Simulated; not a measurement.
Structures of KAs$_{3}$: which is lowest?

Plane-wave DFT with scalar-relativistic PAW potentials, cutoff 420 eV, Γ-centred meshes chosen by cell and gap, Gaussian smearing with energies taken to zero width. Every cell was relaxed (cell and atoms) in a run of its own, within the symmetry of its start. Functional: PBE.

Relaxed structures (starts from databases or built by putting these elements on another compound's sites):
A. I4/mmm, 4 atoms in the computed cell, a = 4.528 Å, c = 8.835 Å; sites (symmetry × multiplicity) K 4/mmm × 2, As -4m2 × 4 + 4/mmm × 2; start: built
B. Pm-3m, 4 atoms in the computed cell, a = 4.460 Å; sites (symmetry × multiplicity) K m-3m × 1, As 4/mm.m × 3; start: built
C. Pm-3n, 8 atoms in the computed cell, a = 5.698 Å; sites (symmetry × multiplicity) K m-3. × 2, As -4m.2 × 6; start: built

**Question.** Rank them by energy. Could pressure change the order?

**Answer.**
| structure | group | E − E(lowest) (meV/atom) | V (Å³/atom) | gap on mesh (eV) |
| --- | --- | --- | --- | --- |
| B | Pm-3m | 0.0 | 22.17 | 0.00 |
| A | I4/mmm | 57 | 22.65 | 0.00 |
| C | Pm-3n | 196 | 23.13 | 0.00 |

B is lowest, 57 meV/atom under A. The lowest is also the densest of these, so pressure wouldn't bring one of the others in at first order. Other structures may lie lower than all of these, and vibrations aren't counted.

Run times: 3 timed runs behind this (PBE cell relaxation; inputs of 4 to 8 atoms) took 21 s to 1.7 min of wall time each, on one thread of Arm Neoverse V1. Launch command: `dft run input.yaml --threads 1 --pin off --max-ram 2560MiB --backend cpu --events-out ev --progress --plain --runs-dir out`. The hosts were shared, and the program was a development build.
